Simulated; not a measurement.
**C: changes ranked by their effect on the gap on the k mesh**

```
CELL_PARAMETERS angstrom
0.00000 1.78578 1.78578
1.78578 0.00000 1.78578
1.78578 1.78578 0.00000
ATOMIC_POSITIONS crystal
C 0.00000 0.00000 0.00000
C 0.25000 0.25000 0.25000
```

Atoms are numbered in the order listed.

Conventional cell: a = 3.572 Å, b = 3.572 Å, c = 3.572 Å, α = 90.00°, β = 90.00°, γ = 90.00°. C (atom 1) has 4 C at 1.55 Å as nearest neighbours.

The cell was built from the diamond type and relaxed in the same program, and has space group Fd-3m; it needn't be a known or the stable phase.

Level of theory: DFT, PBE, all-electron LAPW, scalar-relativistic.

Sampling and basis: a Γ-centred 13×13×13 k mesh, Fermi–Dirac smearing of 0.05 eV, basis error target 0.5 meV/atom, no spin polarisation.

Semilocal functionals give too small gaps.

In this reference run the gap on the k mesh is 4.14 eV. Each change below is made alone, on the same k mesh, with fractional coordinates held unless an atom is moved; x, y and z are the Cartesian axes.

(1) One change shifts the gap on the k mesh by +0.01 eV. Which?
A. volume scaled by 1.06
B. volume scaled by 0.9405
C. volume scaled by 0.97
D. volume scaled by 1.03
E. functional r2scan
F. no relativity

## Answers

(1) F. The others give: volume scaled by 1.06, -0.13 eV; volume scaled by 1.03, -0.06 eV; volume scaled by 0.97, +0.07 eV; functional r2scan, +0.21 eV; volume scaled by 0.9405, +0.14 eV.

Timing: 7 timed runs behind this (inputs of 2 atoms) needed 5.5 to 18 s of wall time each (median 17 s), on one thread (processor not recorded). Launch command of the longest: `dft run input.yaml --threads 1 --pin off --max-ram 2048MiB --backend cpu --events-out ev --progress --plain --runs-dir out`. The program was a development build.
